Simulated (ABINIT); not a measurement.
# Sr3P (I4/mmm) in ABINIT: optical spectrum with LDA

Aim: the optical spectrum of Sr3P with LDA.

Program: ABINIT 10.8.3 (patched build). These are calculated values, not measurements. Logs are shortened: lines on timing, memory, paths and dates and some standing lists are left out, and cuts for length are marked. The log counts tension as positive stress, the text compression.

## 1. The structure

The structure is tetragonal, space group I4/mmm (No. 139). The conventional cell has a = 4.754 Å, b = 4.754 Å, c = 10.662 Å, α = 90.00°, β = 90.00°, γ = 90.00°. Sr (site symmetry -4m2) is surrounded by 8 Sr at 3.36 to 3.57 Å and 4 P at 3.57 Å. Around Sr (site symmetry 4/mmm) lie 4 P at 3.36 Å and 8 Sr at 3.57 Å. Around P (site symmetry 4/mmm) lie 12 Sr at 3.36 to 3.57 Å.

The cell was built by a generator and needn't be a form met in nature.

## 2. Optical spectrum, LDA

File run.abi:

```
ndtset 3

pp_dirpath "./"
pseudos "Sr.upf, P.upf"

acell 3*1.0 Angstrom
rprim
    -2.3772312700     2.3772312700     5.3309244400
     2.3772312700    -2.3772312700     5.3309244400
     2.3772312700     2.3772312700    -5.3309244400
ntypat 2
znucl 38 15
natom 4
typat 1 1 1 2
xred
            3/4            1/4            1/2
            1/4            3/4            1/2
            1/2            1/2            0.0
            0.0            0.0            0.0

ecut 26.0

ngkpt 12 12 12
nshiftk 1
shiftk 0.0 0.0 0.0
istwfk *1

ixc 7

occopt 3
tsmear 0.00183747

nstep 80
diemix 0.5

iomode 3
prteig 0
prtebands 0

nband1 22
tolvrs1 1.0e-12
prtden1 1
prtwf1 0
kptopt1 1

iscf2 -3
getden2 1
nband2 34
nbdbuf2 4
tolwfr2 1.0e-12
nstep2 120
prtden2 0
kptopt2 1

optdriver3 8
wfk_task3 "wfk_optics_fullbz"
getwfk3 2
nband3 30
kptopt3 1
prtevk3 1
inclvkb3 2
```

File optic.abi:

```
&FILES
 ddkfile_1 = 'runo_DS3_1_EVK.nc',
 ddkfile_2 = 'runo_DS3_2_EVK.nc',
 ddkfile_3 = 'runo_DS3_3_EVK.nc',
 wfkfile = 'runo_DS3_WFK.nc'
/
&PARAMETERS
 broadening = 0.003675,
 domega = 0.002,
 maxomega = 0.8,
 scissor = 0.000000,
 tolerance = 0.002
/
&COMPUTATIONS
 num_lin_comp = 2,
 lin_comp = 11,33,
 num_nonlin_comp = 0
/
```

Potentials or basis: PseudoDojo NC SR LDA v0.4.1 standard.

Run with:

```
> abinit run.abi > log 2>&1
> optic optic.abi > optic.log 2>&1
```

run.abo:

```text
.Version 10.8.3 of ABINIT
 DATASET    1 : space group I4/m m m (#139); Bravais tI (body-center tetrag.)
================================================================================
 Values of the parameters that define the memory need for DATASET  1.
     intxc =       0    ionmov =       0      iscf =       7    lmnmax =       6
     lnmax =       6     mgfft =      60  mpssoang =       3    mqgrid =    3001
     natom =       4  nloc_mem =       1    nspden =       1   nspinor =       1
    nsppol =       1      nsym =      16    n1xccc =    2501    ntypat =       2
    occopt =       3   xclevel =       1
       mpw =        5204          nfft =      216000          nkpt =         163
================================================================================
================================================================================
[... 13 lines left out ...]
 DATASET    3 : space group I4/m m m (#139); Bravais tI (body-center tetrag.)
================================================================================
 Values of the parameters that define the memory need for DATASET  3.
     intxc =       0    ionmov =       0      iscf =       7    lmnmax =       6
     lnmax =       6     mgfft =      60  mpssoang =       3    mqgrid =    3001
     natom =       4  nloc_mem =       1    nspden =       1   nspinor =       1
    nsppol =       1      nsym =      16    n1xccc =    2501    ntypat =       2
    occopt =       3   xclevel =       1
       mpw =        5204          nfft =      216000          nkpt =         163
================================================================================
================================================================================

--------------------------------------------------------------------------------
------------- Echo of variables that govern the present computation ------------
--------------------------------------------------------------------------------
 -outvars: echo values of preprocessed input variables --------
            acell      1.8897261259E+00  1.8897261259E+00  1.8897261259E+00 Bohr
              amu      8.76200000E+01  3.09737620E+01
           diemix      5.00000000E-01
             ecut      2.60000000E+01 Hartree
           getden1          0
           getden2          1
           getden3          0
           getwfk1          0
           getwfk2          0
           getwfk3          2
             iscf1          7
             iscf2         -3
             iscf3          7
                       outvar_i_n : Printing only first  50 k-points.
              ixc           7
           jdtset        1    2    3
                       outvar_i_n : Printing only first  50 k-points.
         kptrlatt       12    0    0      0   12    0      0    0   12
          kptrlen      1.07815585E+02
            natom           4
            nband1         22
            nband2         34
            nband3         30
           nbdbuf1          0
           nbdbuf2          4
           nbdbuf3          0
           ndtset           3
            ngfft          60      60      60
             nkpt         163
            nstep1         80
            nstep2        120
            nstep3         80
             nsym          16
           ntypat           2
                       prtocc : prtvol=0, do not print more k-points.
                       prtocc : prtvol=0, do not print more k-points.
                       prtocc : prtvol=0, do not print more k-points.
           occopt           3
        optdriver1          0
        optdriver2          0
        optdriver3          8
           prtden1          1
           prtden2          0
           prtden3          1
        prtebands           0
           prteig           0
           prtevk1          0
           prtevk2          0
           prtevk3          1
            prtwf1          0
            prtwf2          1
            prtwf3          1
            rprim     -2.3772312700E+00  2.3772312700E+00  5.3309244400E+00
                       2.3772312700E+00 -2.3772312700E+00  5.3309244400E+00
                       2.3772312700E+00  2.3772312700E+00 -5.3309244400E+00
          spgroup         139
           tolvrs1     1.00000000E-12
           tolvrs2     0.00000000E+00
           tolvrs3     0.00000000E+00
           tolwfr1     0.00000000E+00
           tolwfr2     1.00000000E-12
           tolwfr3     0.00000000E+00
           tsmear      1.83747000E-03 Hartree
            typat      1  1  1  2
         wfk_task1          0
         wfk_task2          0
         wfk_task3          7
[... 268 lines left out ...]
lattice_volume:   8.1320865E+02
convergence: {deltae:  0.000E+00, res2:  0.000E+00, residm:  9.996E-13, diffor:  0.000E+00, }
etotal    :  -1.09798252E+02
entropy   :   0.00000000E+00
fermie    :   2.65983532E-01
cartesian_stress_tensor: null
pressure_GPa: null
xred      :
- [  7.5000E-01,   2.5000E-01,   5.0000E-01, Sr]
- [  2.5000E-01,   7.5000E-01,   5.0000E-01, Sr]
- [  5.0000E-01,   5.0000E-01,   1.4857E-17, Sr]
- [  0.0000E+00,   0.0000E+00,   0.0000E+00,  P]
cartesian_forces: null
force_length_stats: {min: null, max: null, mean: null, }
...

 Integrated electronic density in atomic spheres:
 ------------------------------------------------
 Atom  Sphere_radius  Integrated_density
    1        2.00000          6.76423146
    2        2.00000          6.76423146
    3        2.00000          6.75661485
    4        2.00000          2.62991653
================================================================================

 ----iterations are completed or convergence reached----

 Mean square residual over all n,k,spin=   56.156E-14; max=  99.963E-14
 reduced coordinates (array xred) for    4 atoms
       0.750000000000      0.250000000000      0.500000000000
       0.250000000000      0.750000000000      0.500000000000
       0.500000000000      0.500000000000      0.000000000000
       0.000000000000      0.000000000000      0.000000000000

 cartesian coordinates (angstrom) at end:
    1      0.00000000000000     2.37723127000000     2.66546222000000
    2      2.37723127000000     0.00000000000000     2.66546222000000
    3      0.00000000000000     0.00000000000000     5.33092444000000
    4      0.00000000000000     0.00000000000000     0.00000000000000
 length scales=  1.889726125908  1.889726125908  1.889726125908 bohr
              =  1.000000000000  1.000000000000  1.000000000000 angstroms
 Eigenvalues (hartree) for nkpt= 163  k points:
 kpt#   1, nband= 34, wtk=  0.00058, kpt=  0.0000  0.0000  0.0000 (reduced coord)
  -1.05882   -1.05162   -1.04547   -0.41196   -0.41196   -0.41108   -0.39232   -0.38954
  -0.38954   -0.38035   -0.38035   -0.37891   -0.08719    0.17649    0.17922    0.20296
   0.20296    0.27295    0.27988    0.28087    0.29880    0.34340    0.34340    0.37937
   0.37937    0.40126    0.40254    0.43344    0.43914    0.43914    0.51146    0.51830
   0.51977    0.59129
      occupation numbers for kpt#   1
   2.00000    2.00000    2.00000    2.00000    2.00000    2.00000    2.00000    2.00000
   2.00000    2.00000    2.00000    2.00000    2.00000    2.00000    2.00000    2.00000
   2.00000    0.04419    0.00104    0.00061    0.00000    0.00000    0.00000    0.00000
   0.00000    0.00000    0.00000    0.00000    0.00000    0.00000    0.00000    0.00000
   0.00000    0.00000
 prteigrs : prtvol=0 or 1, do not print more k-points.

--- !EnergyTerms
iteration_state     : {dtset: 2, }
comment             : Components of total free energy in Hartree
kinetic             :  3.01427002979952E+01
hartree             :  1.61692694461182E+01
xc                  : -2.70965269115251E+01
Ewald energy        : -7.74554567926494E+01
psp_core            :  1.88054849213439E+00
local_psp           : -7.00649275136018E+01
non_local_psp       :  1.66271058265432E+01
internal            : -1.09797287154985E+02
'-kT*entropy'       : -9.64828578222320E-04
total_energy        : -1.09798251983564E+02
...

--- !EnergyTermsDC
iteration_state     : {dtset: 2, }
comment             : '"Double-counting" decomposition of free energy'
band_energy         : -1.17817322849768E+01
Ewald energy        : -7.74554567926494E+01
psp_core            :  1.88054849213439E+00
xc_dc               : -2.24406466825903E+01
internal            : -1.09797287268082E+02
'-kT*entropy'       : -9.64828578222320E-04
total_energy_dc     : -1.09798252096660E+02
...

================================================================================
== DATASET  3 ==================================================================

--- !DatasetInfo
iteration_state: {dtset: 3, }
dimensions: {natom: 4, nkpt: 163, mband: 30, nsppol: 1, nspinor: 1, nspden: 1, mpw: 5204, }
cutoff_energies: {ecut:  26.0, pawecutdg:  -1.0, }
electrons: {nelect:   3.50000000E+01, charge:   0.00000000E+00, occopt:   3.00000000E+00, tsmear:   1.83747000E-03, }
meta: {optdriver: 8, wfk_task: 7, }
...

 mkfilename : getwfk/=0, take file _WFK from output of DATASET   2.

 Exchange-correlation functional for the present dataset will be:
  LDA: Perdew-Wang 92 LSD fit to Ceperley-Alder data - ixc=7
  J.P.Perdew and Y.Wang, PRB 45, 13244 (1992)

--------------------------------------------------------------------------------

 Computation of velocity matrix elements (DDK)

 Parameters extracted from the Abinit header:
    ecut:     26.0
    nkpt:    1728
    mband:   34
    nsppol:  1
    nspinor: 1
    useylm:  0
    inclvkb: 2
    bmin: 1, bmax: 34
    Computing diagonal and off-diagonal matrix elements
    Between band index bmin: 1, bmax: 34

== END DATASET(S) ==============================================================
================================================================================

 -outvars: echo values of variables after computation  --------
            acell      1.8897261259E+00  1.8897261259E+00  1.8897261259E+00 Bohr
           etotal1    -1.0979825210E+02
           etotal2    -1.0979825210E+02
           etotal3     0.0000000000E+00
            fcart1    -1.6243210209E-30  2.8535369285E-31 -2.0555514289E-31
                       1.0097130670E-30 -1.0316633511E-30  6.8518380963E-32
                       3.0730397692E-31  3.7315482912E-31  6.8518380963E-32
                       3.0730397692E-31  3.7315482912E-31  6.8518380963E-32
            fcart3     0.0000000000E+00  0.0000000000E+00  0.0000000000E+00
                       0.0000000000E+00  0.0000000000E+00  0.0000000000E+00
                       0.0000000000E+00  0.0000000000E+00  0.0000000000E+00
                       0.0000000000E+00  0.0000000000E+00  0.0000000000E+00
            rprim     -2.3772312700E+00  2.3772312700E+00  5.3309244400E+00
                       2.3772312700E+00 -2.3772312700E+00  5.3309244400E+00
                       2.3772312700E+00  2.3772312700E+00 -5.3309244400E+00
           strten1     4.4911134300E-05  4.4911134300E-05  3.5739652184E-06
                       0.0000000000E+00  0.0000000000E+00  0.0000000000E+00
           strten3     0.0000000000E+00  0.0000000000E+00  0.0000000000E+00
                       0.0000000000E+00  0.0000000000E+00  0.0000000000E+00
           xangst      2.8923799780E-17  2.3772312700E+00  2.6654622200E+00
                       2.3772312700E+00  2.8923799780E-17  2.6654622200E+00
                       3.5319617693E-17  3.5319617693E-17  5.3309244400E+00
                       0.0000000000E+00  0.0000000000E+00  0.0000000000E+00
             xred      7.5000000000E-01  2.5000000000E-01  5.0000000000E-01
                       2.5000000000E-01  7.5000000000E-01  5.0000000000E-01
                       5.0000000000E-01  5.0000000000E-01  1.4857459658E-17
                       0.0000000000E+00  0.0000000000E+00  0.0000000000E+00
 Calculation completed.
```

Run time: 49 min. Hardware: 1 thread of Arm Neoverse V1, shared host; peak memory 4.9 GiB.

Results:

- Free energy: -2987.7626 eV
- Band gap on the k mesh: none (metal or under the smearing width)

Dielectric function (mean over the directions given):
```
energy (eV)  real part  imaginary part
       0.33      29.98           27.59
       0.76      13.10           16.24
       1.31       8.21           13.59
       1.74       5.48           11.08
       2.29       5.64           12.68
       2.83      -0.12           11.47
       3.27       0.99            8.77
       3.81      -1.35            9.00
       4.25      -2.51            6.84
       4.79      -2.71            5.02
       5.33      -1.89            3.65
       5.77      -1.74            3.30
       6.31      -1.60            2.40
       6.75      -1.28            2.17
       7.29      -1.51            1.95
       7.84      -1.30            1.18
       8.27      -0.95            0.74
       8.82      -0.48            0.81
       9.36      -0.51            0.47
       9.80      -0.24            0.31
      10.34      -0.01            0.20
      10.78       0.15            0.12
      11.32       0.37            0.08
      11.86       0.54            0.06
      12.30       0.64            0.07
      12.84       0.75            0.06
      13.28       0.85            0.04
      13.82       0.96            0.03
      14.37       1.07            0.03
      14.80       1.17            0.03
      15.35       1.29            0.03
      15.89       1.44            0.04
      16.33       1.57            0.05
      16.87       1.82            0.06
      17.31       2.14            0.14
      17.85       2.57            0.65
      18.39       2.55            1.71
      18.83       1.68            1.92
      19.38       1.63            2.01
      19.92       0.78            1.94
```

Caveat: the cutoff is too short for stress, so the log's stress isn't used; the intraband (Drude) term is left out; spectra need much finer meshes, so this one isn't converged; independent-particle spectra lack excitons.
